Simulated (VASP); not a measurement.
# PbSnO3 in VASP: one cell, several levels of theory

PbSnO3 in the cubic perovskite structure, under -4.0 % strain along z alone is computed at one geometry. Runs: PBE, r2SCAN. The results are then set beside those of the unnamed code for the same cell. This is a trial cell built on a prototype, not taken from a measured structure, and it needn't be the compound's ground state.

The runs shown are made with VASP 6.6.1. PAW datasets, plane waves. Values at 0 K without nuclear motion; spin polarisation is off, and the phase may be a hypothetical one.

### 1 The system as given

The cell comes from an earlier relaxation with r2SCAN in another program, then strained, with the atoms relaxed again.

Space group P4/mmm (No. 123), tetragonal; a = 4.076 Å, c = 3.913 Å in the conventional setting, 13.00 Å³ an atom. Around Pb lie 12 O at 2.82–2.88 Å; around Sn lie 6 O at 1.96–2.04 Å; around O lie 2 Sn at 1.96 Å and 4 Pb at 2.88 Å; around O lie 2 Sn at 2.04 Å and 4 Pb at 2.82 Å.

Coordinates:

```cif
data_structure
_symmetry_space_group_name_H-M 'P 1'
_symmetry_Int_Tables_number 1
_cell_length_a 4.0756
_cell_length_b 4.0756
_cell_length_c 3.9125
_cell_angle_alpha 90.000
_cell_angle_beta 90.000
_cell_angle_gamma 90.000
_cell_volume 64.99
loop_
_atom_site_label
_atom_site_type_symbol
_atom_site_fract_x
_atom_site_fract_y
_atom_site_fract_z
_atom_site_occupancy
Pb1 Pb 0.00000 0.00000 0.00000 1
Sn1 Sn 0.50000 0.50000 0.50000 1
O1 O 0.50000 0.50000 0.00000 1
O2 O 0.50000 0.00000 0.50000 1
O3 O 0.00000 0.50000 0.50000 1
```

### 2 Single point with PBE

INCAR reads:

```
ENCUT = 520.000000
SIGMA = 0.020000
EDIFF = 1.00e-07
GGA = PE
PREC = Accurate
IBRION = -1
ISIF = 2
ISMEAR = -1
NBANDS = 31
NELM = 120
NSW = 0
LASPH = .TRUE.
LCHARG = .FALSE.
LWAVE = .FALSE.
LREAL = .FALSE.
```

KPOINTS reads:

```
KPOINTS created by Atomic Simulation Environment
0
Gamma
6 6 6
0 0 0
```

KPOINTS_OPT reads:

```
special points
5
Reciprocal
0.0000000000 0.0000000000 0.0000000000 1
0.0000000000 0.5000000000 0.0000000000 1
0.5000000000 0.5000000000 0.0000000000 1
0.5000000000 0.5000000000 0.5000000000 1
0.0000000000 0.0000000000 0.5000000000 1
```

POSCAR reads:

```
Pb Sn O
 1.0000000000000000
     4.0755601958999996    0.0000000000000000    0.0000000000000000
     0.0000000000000000    4.0755601958999996    0.0000000000000000
     0.0000000000000000    0.0000000000000000    3.9125377879999998
 Pb  Sn  O
   1   1   3
Cartesian
  0.0000000000000000  0.0000000000000000  0.0000000000000000
  2.0377800979499998  2.0377800979499998  1.9562688940000004
  2.0377800979499998  2.0377800979499998  0.0000000000000000
  2.0377800979499998  0.0000000000000000  1.9562688940000004
  0.0000000000000000  2.0377800979499998  1.9562688940000004
```

The run uses the recommended PBE PAW datasets (46 valence electrons a neutral cell).

On the command line:

```sh
$ mpirun -np 1 vasp_std
```

Printed to the terminal (iteration lines stand in OSZICAR):

```text
POSCAR found type information on POSCAR PbSnO
 POSCAR found :  3 types and       5 ions
 LDA part: xc-table for (Slater+PW92), standard interpolation
 POSCAR, INCAR and KPOINTS ok, starting setup
 FFT: planning ... GRIDC
 FFT: planning ... GRID_SOFT
 FFT: planning ... GRID
 WAVECAR not read
 entering main loop
 Start KPOINTS_OPT (optional k-point list driver)
k-point batch [1-5\5]
```

OSZICAR:

```text
N       E                     dE             d eps       ncg     rms          rms(c)
DAV:   1     0.564257704604E+03    0.56426E+03   -0.22705E+04  2660   0.217E+03
DAV:   2     0.472944746528E+02   -0.51696E+03   -0.48658E+03  2631   0.582E+02
DAV:   3    -0.305278847091E+02   -0.77822E+02   -0.75535E+02  2917   0.207E+02
DAV:   4    -0.342986337487E+02   -0.37707E+01   -0.37521E+01  2855   0.484E+01
DAV:   5    -0.344288414738E+02   -0.13021E+00   -0.13018E+00  3315   0.958E+00    0.148E+01
DAV:   6    -0.286342255952E+02    0.57946E+01   -0.18834E+01  3662   0.555E+01    0.535E+00
DAV:   7    -0.287394231790E+02   -0.10520E+00   -0.21428E+00  2803   0.867E+00    0.301E+00
DAV:   8    -0.287053497269E+02    0.34073E-01   -0.26292E-01  3441   0.484E+00    0.748E-01
DAV:   9    -0.286917593362E+02    0.13590E-01   -0.46890E-02  3920   0.266E+00    0.122E-01
DAV:  10    -0.286926000112E+02   -0.84067E-03   -0.75257E-03  2952   0.582E-01    0.912E-02
DAV:  11    -0.286928501898E+02   -0.25018E-03   -0.11246E-03  3443   0.497E-01    0.507E-02
DAV:  12    -0.286927949603E+02    0.55229E-04   -0.18904E-04  3881   0.164E-01    0.190E-02
DAV:  13    -0.286927911128E+02    0.38474E-05   -0.68780E-05  3789   0.903E-02    0.793E-03
DAV:  14    -0.286927910990E+02    0.13837E-07   -0.81247E-06  2978   0.222E-02    0.303E-03
DAV:  15    -0.286927905938E+02    0.50519E-06   -0.39667E-07  3115   0.629E-03    0.158E-03
DAV:  16    -0.286927904931E+02    0.10072E-06   -0.10390E-07  1937   0.437E-03    0.540E-04
DAV:  17    -0.286927904972E+02   -0.40845E-08   -0.81202E-08  1674   0.209E-03
   1 F= -.28692790E+02 E0= -.28692790E+02  d E =-.708755E-11
       N       E                     dE             ncg
DAV:   1     0.513604963275E+04   -0.33721E+04      317
DAV:   2     0.261452531470E+04   -0.25215E+04      324
DAV:   3     0.221514303205E+04   -0.39938E+03      360
DAV:   4     0.219490347916E+04   -0.20240E+02      373
DAV:   5     0.219419508756E+04   -0.70839E+00      400
DAV:   6     0.219416550459E+04   -0.29583E-01      429
DAV:   7     0.219416480162E+04   -0.70297E-03      402
DAV:   8     0.219416479156E+04   -0.10064E-04      436
DAV:   9     0.219416479139E+04   -0.16994E-06      297
DAV:  10     0.219416479138E+04   -0.88071E-08      260
```

The lines after F= are the extra pass for the points of KPOINTS_OPT, at fixed density; their E is not a total energy.

Parts of OUTCAR:

```text
k-points           NKPTS =     40   k-points in BZ     NKDIM =     40   number of bands    NBANDS=     31

   NELECT =      46.0000    total number of electrons

   dimension x,y,z NGX =    30 NGY =   30 NGZ =   30
   dimension x,y,z NGXF=    60 NGYF=   60 NGZF=   60

  energy-cutoff  :      520.00
  volume of cell :       64.99
      direct lattice vectors                 reciprocal lattice vectors
     4.075560196  0.000000000  0.000000000     0.245365042  0.000000000  0.000000000
     0.000000000  4.075560196  0.000000000     0.000000000  0.245365042  0.000000000
     0.000000000  0.000000000  3.912537788     0.000000000  0.000000000  0.255588586

 k-points in reciprocal lattice and weights: KPOINTS created by Atomic Simulation Env
   0.00000000  0.00000000  0.00000000       0.005
   0.16666667  0.00000000  0.00000000       0.019
   0.33333333  0.00000000  0.00000000       0.019
   0.50000000  0.00000000  0.00000000       0.009
   0.16666667  0.16666667  0.00000000       0.019
   0.33333333  0.16666667  0.00000000       0.037
   0.50000000  0.16666667  0.00000000       0.019
   0.33333333  0.33333333  0.00000000       0.019
[... 32 more k-points ...]

 E-fermi :   7.3006

 k-point     1 :       0.0000    0.0000    0.0000
  band No.  band energies     occupation
      1     -14.0537      2.00000
      2     -13.7574      2.00000
      3     -12.7843      2.00000
      4     -12.7563      2.00000
      5     -12.7563      2.00000
      6     -11.6990      2.00000
      7      -8.7427      2.00000
      8      -8.6680      2.00000
      9      -8.4940      2.00000
     10      -8.4782      2.00000
     11      -8.4782      2.00000
     12      -7.6958      2.00000
     13      -7.5618      2.00000
     14       1.0189      2.00000
     15       1.3081      2.00000
     16       1.4004      2.00000
     17       1.4004      2.00000
     18       5.3647      2.00000
     19       5.4260      2.00000
     20       5.4260      2.00000
     21       5.6029      2.00000
     22       5.6029      2.00000
     23       5.7411      2.00000
     24       8.8386      0.00000
     25      14.0772      0.00000
     26      14.0772      0.00000
     27      14.4206      0.00000
     28      16.6698      0.00000
     29      16.8314      0.00000
     30      19.2530      0.00000
     31      19.9085      0.00000

 k-point     2 :       0.1667    0.0000    0.0000
  band No.  band energies     occupation
      1     -14.0421      2.00000
      2     -13.6921      2.00000
      3     -12.7892      2.00000
      4     -12.7611      2.00000
      5     -12.7558      2.00000
      6     -11.5594      2.00000
      7      -8.8117      2.00000
      8      -8.6518      2.00000
      9      -8.5039      2.00000
     10      -8.4879      2.00000
     11      -8.4784      2.00000
     12      -7.9734      2.00000
     13      -7.6255      2.00000
     14       0.4486      2.00000
     15       1.4191      2.00000
     16       1.5377      2.00000
     17       2.0657      2.00000
     18       5.3243      2.00000
     19       5.3351      2.00000
     20       5.4204      2.00000
     21       5.5537      2.00000
     22       5.6214      2.00000
     23       5.7326      2.00000
     24       9.6451      0.00000
     25      12.8293      0.00000
     26      13.7593      0.00000
     27      14.0945      0.00000
     28      17.0834      0.00000
     29      17.9013      0.00000
     30      19.1391      0.00000
     31      19.7570      0.00000

 k-point     3 :       0.3333    0.0000    0.0000
  band No.  band energies     occupation
      1     -14.0263      2.00000
      2     -13.5544      2.00000
      3     -12.7989      2.00000
      4     -12.7708      2.00000
      5     -12.7548      2.00000
      6     -11.1138      2.00000
      7      -9.3496      2.00000
      8      -8.5977      2.00000
      9      -8.5235      2.00000
     10      -8.5073      2.00000
     11      -8.4789      2.00000
     12      -8.3339      2.00000
     13      -7.7057      2.00000
     14       0.0229      2.00000
     15       1.6615      2.00000
     16       1.8493      2.00000
     17       2.4558      2.00000
     18       5.0347      2.00000
     19       5.1836      2.00000
     20       5.4017      2.00000
     21       5.7057      2.00000
     22       5.7895      2.00000
     23       6.0214      2.00000
     24      10.6061      0.00000
     25      11.8028      0.00000
     26      13.2232      0.00000
     27      13.5237      0.00000
     28      17.9767      0.00000
     29      18.9175      0.00000
     30      18.9487      0.00000
     31      19.5334      0.00000

 k-point     4 :       0.5000    0.0000    0.0000
  band No.  band energies     occupation
      1     -14.0205      2.00000
      2     -13.4846      2.00000
      3     -12.8038      2.00000
      4     -12.7756      2.00000
      5     -12.7544      2.00000
      6     -10.4934      2.00000
      7     -10.1284      2.00000
      8      -8.5650      2.00000
      9      -8.5333      2.00000
     10      -8.5169      2.00000
     11      -8.4791      2.00000
     12      -8.3921      2.00000
     13      -7.7480      2.00000
     14      -0.1179      2.00000
     15       1.7959      2.00000
     16       2.0318      2.00000
     17       2.4975      2.00000
     18       4.8564      2.00000
     19       5.0753      2.00000
     20       5.3543      2.00000
     21       5.7537      2.00000
     22       5.8387      2.00000
     23       6.6151      2.00000
     24       9.8245      0.00000
     25      12.7783      0.00000
     26      12.9907      0.00000
     27      13.2676      0.00000
     28      17.8419      0.00000
     29      18.5461      0.00000
     30      18.8606      0.00000
     31      19.4373      0.00000

[... the tables of k-points 5 to 40 left out ...]

  Total        4.3158716      4.3158716      8.5443472      0.0000000      0.0000000      0.0000000
  in kB      106.4010535    106.4010535    210.6474965      0.0000000      0.0000000      0.0000000
  external PRESSURE =     141.1498678 kB  Pullay stress =       0.0000000 kB

 POSITION                                       TOTAL-FORCE (eV/Angst)
 -----------------------------------------------------------------------------------
      0.00000      0.00000      0.00000         0.000000      0.000000      0.000000
      2.03778      2.03778      1.95627         0.000000      0.000000      0.000000
      2.03778      2.03778      0.00000         0.000000      0.000000      0.000000
      2.03778      0.00000      1.95627         0.000000      0.000000      0.000000
      0.00000      2.03778      1.95627         0.000000      0.000000      0.000000
 -----------------------------------------------------------------------------------
    total drift:                                0.000000      0.000000     -0.000000

  FREE ENERGIE OF THE ION-ELECTRON SYSTEM (eV)
  ---------------------------------------------------
  free  energy   TOTEN  =       -28.6927904972 eV

  energy  without entropy=      -28.6927904972  energy(sigma->0) =      -28.69279050
```

Hardware: 1 MPI rank of Intel Xeon Platinum 8488C, shared host.

The levels at the points of KPOINTS_OPT are read from vasprun.xml.

Near the gap, in eV above the top of the last filled band v; c is the band after it:

| point | v−1 | v | c | c+1 |
| --- | --- | --- | --- | --- |
| Γ | -1.29 | -1.15 | 1.95 | 7.19 |
| X | -1.05 | -0.27 | 2.93 | 5.89 |
| M | -0.37 | -0.14 | 4.83 | 4.83 |
| R | -0.11 | -0.11 | 6.47 | 6.57 |

PBE gives an indirect gap of 1.95 eV, from (0.00, 0.00, 0.50) to Γ; the least direct gap is 2.67 eV. The pressure is 14.11 GPa; the forces vanish within 0.01 eV/Å.

(Continued in part 2 of 2.)

Wall-clock times with 5 atoms in the input: PBE single point, 81 s; r2SCAN single point, 3.5 min. They ran on one MPI rank of Intel Xeon Platinum 8488C. Each time covers all that its run computed. The machines were shared with other jobs, which can slow a run.
